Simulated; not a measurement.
SrTe built on the rocksalt prototype, relaxed with r2SCAN. The symmetry is Fm-3m (No. 225, cubic); a = 6.706 Å in the conventional setting, 37.69 Å³ an atom. Sr has 6 Te at 3.35 Å; Te has 6 Sr at 3.35 Å.

The axes x, y and z are those of this cell:
```yaml
crystal:
  lattice:
    - [0.00000, 3.35276, 3.35276]
    - [3.35276, 0.00000, 3.35276]
    - [3.35276, 3.35276, 0.00000]
  atoms:
    - { symbol: Sr, position: [0.00000, 0.00000, 0.00000] }
    - { symbol: Te, position: [0.50000, 0.50000, 0.50000] }
```

Unstrained: PBE gives an indirect gap of 1.769 eV, from Γ to X; the least direct gap is 2.491 eV at X. The r2SCAN gap is indirect, 2.170 eV (Γ to X), below the direct gap of 2.908 eV at X. The HSE06 gap is indirect, 2.492 eV (Γ to X), below the direct gap of 3.295 eV at X. Meshes: PBE 6×6×6, r2SCAN 6×6×6, HSE06 4×4×4. Strains are changes of length per length, and xy shears are angles. After each strain the atoms were relaxed again with r2SCAN within the symmetry that the strain leaves, so tilts or polar shifts that break it weren't tested; points keep the names that they have in the unstrained zone. (Simulation; spin polarisation is off.)

Question: One strain changed the r2SCAN stress by xx +1.07, yy +1.07, zz +1.07, xy +0.30, xz +0.30, yz +0.30 GPa (compression positive) and the gap by -0.166 eV (PBE), -0.170 eV (r2SCAN), -0.176 eV (HSE06). Which kind of strain was it, and roughly how large?

Answer: Uniaxial -2.86 % along [111], other directions held. The pattern of the stress gives the kind; the size needs the stiffness, so it is an estimate.

Question: Estimate what uniaxial -3.59 % along x, other directions held does to the gap.

Answer: PBE: the gap goes from 1.769 to 1.634 eV (-0.135 eV); with r2SCAN the top three valence levels at Γ, degenerate before, become 1+2 from the top over 52 meV. r2SCAN: the gap goes from 2.170 to 2.029 eV (-0.141 eV). HSE06: the gap goes from 2.492 to 2.357 eV (-0.135 eV). The r2SCAN energy rises by 14.7 meV an atom.

Question: Estimate what xy shear, engineering strain (angle) +1.25 % does to the gap.

Answer: PBE: the gap goes from 1.769 to 1.738 eV (-0.031 eV); with r2SCAN the top three valence levels at Γ, degenerate before, become 1+1+1 from the top over 61 meV. r2SCAN: the gap goes from 2.170 to 2.138 eV (-0.032 eV). HSE06: the gap goes from 2.492 to 2.459 eV (-0.033 eV). The r2SCAN energy rises by 0.3 meV an atom.

No spin-orbit coupling is included; it can move band edges with weight on the heavy atoms by tenths of an eV.

The meshes of the hybrids are coarse, so their gaps aren't converged to the digits shown.

The splittings at Γ are without spin-orbit coupling, which regroups them where it is of like size or larger.

Wall times with 2 atoms in the input: PBE single point (4 runs), 0.71 to 1.1 s each; r2SCAN single point (4 runs), 1.5 to 2.9 s each; HSE06 single point (4 runs), 16 to 28 s each. They ran on 2 to 4 threads of Arm Neoverse V1 (where recorded). Launch command of the longest: `dft run input.yaml --threads 2 --pin off --max-ram 2211MiB --backend cpu --events-out ev --progress --plain --runs-dir out`. This isn't a like-for-like benchmark. Some hosts were shared, and the program was a development build.
